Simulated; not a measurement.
Level of theory: DFT PBE, scalar-relativistic, plane waves, PAW. Settings: cutoff 420 eV, Γ-centred meshes spaced at most about 0.3 Å⁻¹, and about 0.25 Å⁻¹ or finer for metals (2π included), Gaussian smearing. No spin polarisation in the final relaxations.

All energies are static (0 K, no zero-point motion).

Two relaxed structures of KHf3O:

A.

```
K Hf O
1.0
     5.12053    0.00000    0.00000
     0.00000    5.12053    0.00000
     0.00000    0.00000    5.41372
K Hf O
1 3 1
Direct
  0.50000 0.50000 0.50000
  0.00000 0.50000 0.00000
  0.50000 0.00000 0.00000
  0.00000 0.00000 0.00000
  0.50000 0.50000 0.00000
```

B.

```
K Hf O
1.0
    -2.42369    2.68826    4.86109
     2.42369   -2.68826    4.86109
     2.42369    2.68826   -4.86109
K Hf O
1 3 1
Direct
  0.00000 0.00000 0.00000
  0.20744 0.70744 0.50000
  0.79256 0.29256 0.50000
  0.50000 0.00000 0.50000
  0.00000 0.50000 0.50000
```

Task: Which form is favoured at zero pressure, and by what margin per atom?

Result: A is lower, by 44 meV/atom. A has space group P4/mmm (No. 123), 28.4 Å³/atom and no gap on its mesh; B has space group Immm (No. 71), 25.3 Å³/atom and no gap. Counting Hf or K atoms around O (for each partner element, those within 1.25 times its shortest distance or 1.15 times the sum of covalent radii, where it is the nearest in units of that sum or under 1.3), A has O 6 and B has O 4. The lower one is the more open, so pressure narrows the difference. Even the lower one lies +0.62 eV/atom against the reference forms of the elements (uncorrected), so neither is stable at this level. Both come from invented guesses. A third cell relaxed alike, in P-6m2, lies 0.78 eV/atom below the lower of the two.

Spin–orbit coupling, which can matter for Hf, is left out. A magnetic state wasn't ruled out in cells without spin, among them P4/mmm, Immm. Cells relaxed within their symmetry can be saddle points.

Run times: 3 of the runs behind this (PBE cell relaxation; inputs of 5 atoms) needed 2.7 to 4.3 min of wall time each, on one thread of Arm Neoverse V2. Launch command: `dft run input.yaml --threads 1 --pin off --max-ram 2560MiB --backend cpu --events-out ev --progress --plain --runs-dir out`. The hosts were shared, so the times are rough. The program was a development build.
